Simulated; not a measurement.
Y started on a Ga site and a Zn vacancy, 5.42 Å apart on the ideal sites in spinel ZnGa2O4, 55 atoms, charge 0

These are results of DFT, PBEsol, PAW, plane waves, not measurements.

Command:

```sh
dft run in.yaml --threads 8 --pin off --max-ram 118750MiB --runs-dir r --events-out ev --progress --plain --backend cuda --devices 0, --max-vram 170GiB
```

The input less its lattice and atoms (starting moments on atoms near the defect: 2 μB in all):

```yaml
crystal:
  symmetry: { detect: false }
kpoints:
  mp_grid: { grid: [1, 1, 1], shift: [0.25, 0.25, 0.25] }
hamiltonian:
  xc: pbesol
magnetization:
  spin_polarized: true
scf:
  occupations: { method: fermi_dirac, width: 0.01 }
relax:
  f_tol: 0.03
  max_steps: 80
  escape_saddle: false
  adjacent_minimum: "off"
output:
  forces: true
  eigenvalues: true
  populations: true
```

Start:

```
Zn Ga O Y
1.0
     8.34002    0.00000    0.00000
     0.00000    8.34002    0.00000
     0.00000    0.00000    8.34002
Zn Ga O Y
7 15 32 1
Direct
  0.87665 0.37512 0.37510
  0.37611 0.87376 0.37200
  0.37410 0.37371 0.87428
  0.87275 0.87806 0.87596
  0.62299 0.62303 0.12696
  0.62190 0.12777 0.62333
  0.12566 0.62794 0.62407
  0.50020 0.99956 0.99698
  0.74980 0.25022 0.99914
  0.75055 0.00244 0.25195
  0.99668 0.50420 0.99997
  0.24697 0.75170 0.00059
  0.99848 0.99895 0.49984
  0.25414 0.25211 0.49788
  0.24648 0.50044 0.25066
  0.50014 0.24890 0.25287
  0.74985 0.75376 0.49856
  0.24945 0.00306 0.74925
  0.75143 0.50038 0.75067
  0.99676 0.74962 0.24771
  0.99865 0.24760 0.75164
  0.50077 0.74990 0.74912
  0.51365 0.01223 0.23647
  0.74229 0.23730 0.23917
  0.51381 0.23652 0.01082
  0.73720 0.00881 0.00839
  0.01349 0.51115 0.24150
  0.23980 0.73686 0.23438
  0.01486 0.74300 0.01275
  0.23599 0.51140 0.01202
  0.01377 0.00552 0.73679
  0.23566 0.23664 0.73341
  0.00810 0.24108 0.51113
  0.23830 0.01154 0.51128
  0.25994 0.25975 0.26127
  0.48895 0.48817 0.26158
  0.48785 0.25896 0.48875
  0.26538 0.48712 0.48925
  0.51388 0.51578 0.73953
  0.74012 0.73457 0.74178
  0.51119 0.74121 0.51278
  0.73871 0.51311 0.51405
  0.76147 0.75885 0.25918
  0.99541 0.98761 0.26822
  0.99013 0.76165 0.48868
  0.76187 0.98832 0.48761
  0.76153 0.26180 0.75945
  0.99198 0.48923 0.76174
  0.98930 0.26417 0.99034
  0.75730 0.48644 0.99245
  0.26019 0.76373 0.76075
  0.49131 0.98843 0.75981
  0.49351 0.76017 0.98757
  0.26077 0.98604 0.98922
  0.50200 0.50003 0.49747
```

Steps:

```tsv
step	energy less the first (eV)	largest force component (eV/Å)
start	0.000	5.371
1	-3.002	0.771
2	-3.250	0.280
3	-3.287	0.083
4	-3.289	0.033
5	-3.289	0.011
```

A structure on the way, about -3.25 eV from the start:

```
Zn Ga O Y
1.0
     8.34002    0.00000    0.00000
     0.00000    8.34002    0.00000
     0.00000    0.00000    8.34002
Zn Ga O Y
7 15 32 1
Direct
  0.87900 0.37129 0.37151
  0.37127 0.87979 0.37169
  0.37219 0.37182 0.87872
  0.88163 0.88078 0.88087
  0.62765 0.62728 0.12245
  0.62569 0.12254 0.62566
  0.12240 0.62728 0.62598
  0.50120 0.00044 0.00108
  0.74758 0.25002 0.00071
  0.74854 0.00207 0.25179
  0.00244 0.49909 0.00012
  0.25225 0.74662 0.00086
  0.00184 0.00156 0.50077
  0.24205 0.24319 0.49143
  0.24295 0.49177 0.24275
  0.49007 0.24442 0.24174
  0.75608 0.75553 0.50608
  0.25180 0.00054 0.74765
  0.75629 0.50448 0.75476
  0.00151 0.74939 0.25067
  0.00116 0.25083 0.74797
  0.50638 0.75501 0.75664
  0.51245 0.00836 0.23627
  0.73308 0.24012 0.23954
  0.51203 0.23567 0.00629
  0.73899 0.01174 0.01265
  0.00675 0.51307 0.23525
  0.23948 0.73427 0.23924
  0.01281 0.73813 0.01201
  0.23643 0.51137 0.00674
  0.01302 0.01248 0.73926
  0.24058 0.23951 0.73398
  0.00644 0.23625 0.51316
  0.23663 0.00697 0.51243
  0.26099 0.26263 0.26218
  0.48446 0.48572 0.23740
  0.48364 0.23885 0.48338
  0.23790 0.48532 0.48391
  0.51921 0.51826 0.76180
  0.74523 0.74344 0.74428
  0.51944 0.76271 0.51882
  0.76238 0.51834 0.51767
  0.75899 0.75989 0.26609
  0.98097 0.98214 0.26794
  0.99116 0.76447 0.49140
  0.76366 0.99111 0.49195
  0.75784 0.26499 0.75777
  0.99172 0.49141 0.76276
  0.97939 0.26670 0.97948
  0.76404 0.49073 0.99060
  0.26682 0.75740 0.75795
  0.49271 0.99056 0.76387
  0.49240 0.76312 0.99208
  0.26807 0.97874 0.97975
  0.49854 0.49921 0.49827
```

End:

```
Zn Ga O Y
1.0
     8.34002    0.00000    0.00000
     0.00000    8.34002    0.00000
     0.00000    0.00000    8.34002
Zn Ga O Y
7 15 32 1
Direct
  0.87938 0.37171 0.37154
  0.37194 0.87920 0.37154
  0.37197 0.37177 0.87897
  0.88008 0.87989 0.87970
  0.62722 0.62699 0.12154
  0.62720 0.12175 0.62677
  0.12194 0.62701 0.62681
  0.50068 0.00097 0.00080
  0.74937 0.24985 0.00113
  0.74941 0.00135 0.24966
  0.00117 0.50047 0.00082
  0.25006 0.74917 0.00113
  0.00124 0.00104 0.50033
  0.24410 0.24392 0.49069
  0.24403 0.49083 0.24370
  0.49103 0.24390 0.24371
  0.75573 0.75551 0.50409
  0.25006 0.00133 0.74902
  0.75569 0.50425 0.75522
  0.00156 0.74926 0.24964
  0.00155 0.24987 0.74903
  0.50451 0.75551 0.75528
  0.51280 0.00756 0.23551
  0.73488 0.23957 0.23936
  0.51279 0.23569 0.00735
  0.73933 0.01187 0.01169
  0.00771 0.51262 0.23552
  0.23976 0.73468 0.23937
  0.01208 0.73914 0.01169
  0.23587 0.51259 0.00734
  0.01208 0.01188 0.73895
  0.23977 0.23956 0.73451
  0.00774 0.23573 0.51246
  0.23594 0.00755 0.51245
  0.26248 0.26230 0.26221
  0.48526 0.48507 0.23753
  0.48532 0.23784 0.48490
  0.23799 0.48512 0.48491
  0.51814 0.51794 0.76233
  0.74316 0.74292 0.74270
  0.51817 0.76262 0.51772
  0.76276 0.51794 0.51770
  0.75985 0.75965 0.26382
  0.98185 0.98167 0.26673
  0.99177 0.76401 0.48988
  0.76421 0.99158 0.48986
  0.75981 0.26401 0.75941
  0.99174 0.49010 0.76378
  0.98177 0.26687 0.98142
  0.76416 0.49007 0.99131
  0.26425 0.75959 0.75940
  0.49032 0.99155 0.76377
  0.49030 0.76396 0.99134
  0.26707 0.98155 0.98140
  0.49918 0.49907 0.49871
```

The run converged.

Time: 7.7 s of wall time on one NVIDIA GB200 with 8 processor threads, on a host shared with other runs; peak host memory 2 GiB.

**Question.** How much energy did the relaxation gain, and which atom moved most?

**Answer.** 3.29 eV in 5 steps, from a start with small random displacements; atom 38 (O) moved 0.23 Å, the median atom 0.05 Å (drift of the whole cell removed).

The moment started at 2 μB and ended at 2.0 μB; no other spin state is shown. The one k point has no symmetry partners, which can distort the end along one axis.
